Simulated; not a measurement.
# CoP (P4/mmm): reference runs, part 2 of 2

Earlier steps stand in the parts before.

### 9 Single point, PBE, collinear spin, ferromagnetic start, 11.55 Å³/atom (volume scaled by 1.04)

The input, input.yaml:

```yaml
crystal:
  lattice:
    - [2.7751550546, 0.0, 0.0]
    - [0.0, 2.7751550546, 0.0]
    - [0.0, 0.0, 2.9993773623]
  atoms:
    - { symbol: Co, position: [0.0, 0.0, 0.0], spin: 2.0 }
    - { symbol: P, position: [0.5, 0.5, 0.5] }
hamiltonian:
  xc: pbe
  pseudopotentials: { kind: paw }
magnetization:
  spin_polarized: true
kpoints:
  mp_grid: { grid: [10, 10, 9] }
scf:
  occupations: { method: fermi_dirac, width: 0.05 }
output:
  forces: true
  stress: true
  eigenvalues: true
  write_density: true
  write_potential: true
  elf: true
  volumetric_format: npy
```

Potentials or basis: built-in PAW.

On the command line:

```sh
$ dft run input.yaml --threads 2 --pin off --max-ram 5632MiB --backend cpu --events-out ev --progress --plain --runs-dir out
```

Standard output:

```text
Warning: RAYON_NUM_THREADS=2 ignored (pool sized by the plan → 2); use --threads N
Engine: dft, x86_64-unknown-linux-gnu
Pseudopotentials: kind: paw
Pseudopotential: Co, paw, valence charge 17, recommended cutoff 420 eV (normal), Co.paw
Pseudopotential: P, paw, valence charge 5, recommended cutoff 420 eV (normal), P.paw
Functional definition: PBE
  parameter kappa = 0.804
  parameter beta = 0.06672455060314922
  exchange = pbe_x(kappa = kappa, mu = beta*pi^2/3)
  correlation = pbe_c(beta = beta)
Crystal: 2 atoms, lattice volume = 23.100 Å³
Basis set: ecut = 420 eV, 463 PW (Γ), exchange–correlation on 40×40×48 points (8 copies of the dense FFT grid, shifted against one another)
Bands: 16, of which v1, the nominal top of the filled ones, is band 11 counted from 1 (10 counted from 0)
Symmetry: 16 space group operations
Space group: P4/mmm (ITA 123), of the structure as read, at distance tolerance 2.8e-5 Å
Magnetic group: BNS 123.339 (UNI 999), of the structure as read, at distance tolerance 2.8e-5 Å
[... 47 lines left out ...]
  E_paw        = -2087.071367  (= ΣΔE_a)
  E_vpaw       = -500.785530  (= ΣTr[D̂ρ^β])
  E_aug_tail   = 0.000087  (compensation charges beyond the density's cutoff)
  E_ewald      = -2594.687022
  E_smearing   = -0.018363  (= −TS)
  E_closure    = 0.000000  (closes the sum)
  Σ components = -5881.958445   (vs F -5881.958445, Δ=0.00e0)
--- Forces (eV/Å), atoms counted from 1 ---
  atom   1  Co    -0.00000000     0.00000000     0.00000000
  atom   2  P      0.00000000     0.00000000     0.00000000
  max |Σ_I F_I| component: 3.25e-30 eV/Å
--- Stress (GPa, compression-positive) ---
       -6.248596       0.000000       0.000000
        0.000000      -6.248596       0.000000
        0.000000       0.000000      -5.749176
  P = ⅓ Tr σ = -6.0821 GPa (-60.821 kbar)
--- Band table (eV; the first three rows and the last of 210) ---
  k-point 0 ↑: bands = ["-78.9811", "-42.3259", "-42.3259", "-42.1584", "0.9922", "12.7037", "12.7945", "14.9271", "14.9271", "15.1485", "15.5504", "17.6579", "17.6579", "22.4259", "23.4852", "24.7278"]
  k-point 1 ↑: bands = ["-78.9810", "-42.3257", "-42.3257", "-42.1612", "1.1727", "12.2571", "12.7574", "14.7088", "14.7088", "15.1587", "15.1769", "18.0406", "18.0406", "23.4114", "23.7167", "24.8051"]
  k-point 2 ↑: bands = ["-78.9806", "-42.3252", "-42.3252", "-42.1683", "1.6954", "10.6934", "12.8981", "14.2927", "14.2927", "15.0156", "15.1846", "18.9371", "18.9371", "23.2135", "24.9687", "26.5271"]
  k-point 104 ↓: bands = ["-78.2756", "-41.6461", "-41.6461", "-41.5929", "9.1200", "10.1023", "10.1023", "10.8487", "15.9864", "16.5315", "17.4371", "17.4371", "17.8366", "19.1576", "19.1699", "19.1699"]
```

v_z.tsv:

```text
# z_ang	v_es[eV]	v_tot_up[eV]	v_tot_dn[eV]
# format = dft-planar-average/11
# xc	pbe
# density_cutoff_ev	1680
# datasets	Co=:simpson_from_first_knot:soft	P=:simpson_from_first_knot:soft
# lattice	2.775155055	0.000000000	0.000000000
# lattice	0.000000000	2.775155055	0.000000000
# lattice	0.000000000	0.000000000	2.999377362
# sites	2
# site	27	0.000000000	0.000000000	0.000000000
# site	15	1.387577527	1.387577527	1.499688681
0.000000	2.115723e0	-1.205295e1	-1.194190e1
0.124974	2.498142e0	-1.151610e1	-1.141737e1
0.249948	3.595262e0	-1.003356e1	-9.966084e0
0.374922	5.238437e0	-7.912446e0	-7.881239e0
0.499896	7.131289e0	-5.577333e0	-5.575210e0
0.624870	8.795315e0	-3.582681e0	-3.599886e0
[... 16 lines left out ...]
2.749429	3.595262e0	-1.003356e1	-9.966084e0
2.874403	2.498142e0	-1.151610e1	-1.141737e1
```

Run time: 11 s. Hardware: 2 threads of Intel Xeon at 2.50GHz (Skylake/Cascade Lake), shared host; peak memory 0.39 GiB.

Results:

* Free energy: -5881.9584 eV
* Pressure: -6.1 GPa
* Band gap on the k mesh: none (metal or under the smearing width)
* Net moment: 0.56 μB per cell
* Absolute moment: 0.63 μB per cell
* Site moments: Co +0.58; P +0.00 μB

Caveat: a cell with one magnetic atom can't hold antiferromagnetic order, which such compounds often take.

### 10 Single point, PBE, collinear spin, ferromagnetic start, 11.77 Å³/atom (volume scaled by 1.06)

Edit input.yaml of step 9 so:

```diff
@@ -2,5 +2,5 @@
   lattice:
-    - [2.7751550546, 0.0, 0.0]
-    - [0.0, 2.7751550546, 0.0]
-    - [0.0, 0.0, 2.9993773623]
+    - [2.792831678, 0.0, 0.0]
+    - [0.0, 2.792831678, 0.0]
+    - [0.0, 0.0, 3.0184821918]
   atoms:
```

On the command line:

```sh
$ dft run input.yaml --threads 2 --pin off --max-ram 5632MiB --backend cpu --events-out ev --progress --plain --runs-dir out
```

It took 11 s on 2 threads of Intel Xeon at 2.50GHz (Skylake/Cascade Lake), shared host; peak memory 0.39 GiB.

It converged, with:

```
Free energy            : -5881.9387 eV
Pressure               : -8.2 GPa
Band gap on the k mesh : none (metal or under the smearing width)
Net moment             : 0.69 μB per cell
Absolute moment        : 0.77 μB per cell
Site moments           : Co +0.72; P +0.01 μB
```

Caveat: a cell with one magnetic atom can't hold antiferromagnetic order, which such compounds often take.

### 11 Equation of state, PBE, collinear spin, ferromagnetic start

Potentials or basis: built-in PAW.

No new run: the results of the series are fitted here.

What came out:

- Equilibrium volume: 11.10 Å³/atom
- Bulk modulus at fixed shape and positions: 172 GPa
- Pressure derivative of the bulk modulus: 6.0 (rough: it moves with the points fitted)

Energy against volume, from the lowest point:
| volume (Å³/atom) | energy (meV/atom) |
| --- | --- |
| 10.439 | 24.70 |
| 10.661 | 10.57 |
| 10.883 | 2.55 |
| 11.106 | 0.00 |
| 11.328 | 2.42 |
| 11.550 | 9.09 |
| 11.772 | 18.99 |

Caveat: the cell was scaled at fixed shape and fractional positions, which overstates the stiffness of a crystal with free parameters, most of all of layers and chains.

### 12 Overview

```tsv
task	cell	gap on the mesh (eV)	pressure (GPa)	moment (μB)
single point	as given	none	0.0	0.41
single point	atoms moved at random, drawn with an rms of 0.05 Å	none	0.1	0.41
equation of state	as given	-	-	-
```

Alike in all rows: level PBE; potentials or basis built-in PAW; spin collinear, ferromagnetic start; k mesh 10 × 10 × 9; cutoff (eV) 420; smearing fermi-dirac 0.05 eV.

Caveats: a cell with one magnetic atom can't hold antiferromagnetic order, which such compounds often take (some runs); the cell was scaled at fixed shape and fractional positions, which overstates the stiffness of a crystal with free parameters, most of all of layers and chains (some runs).

Total energies depend on the potentials used, so only differences within one code and one set of settings carry meaning.
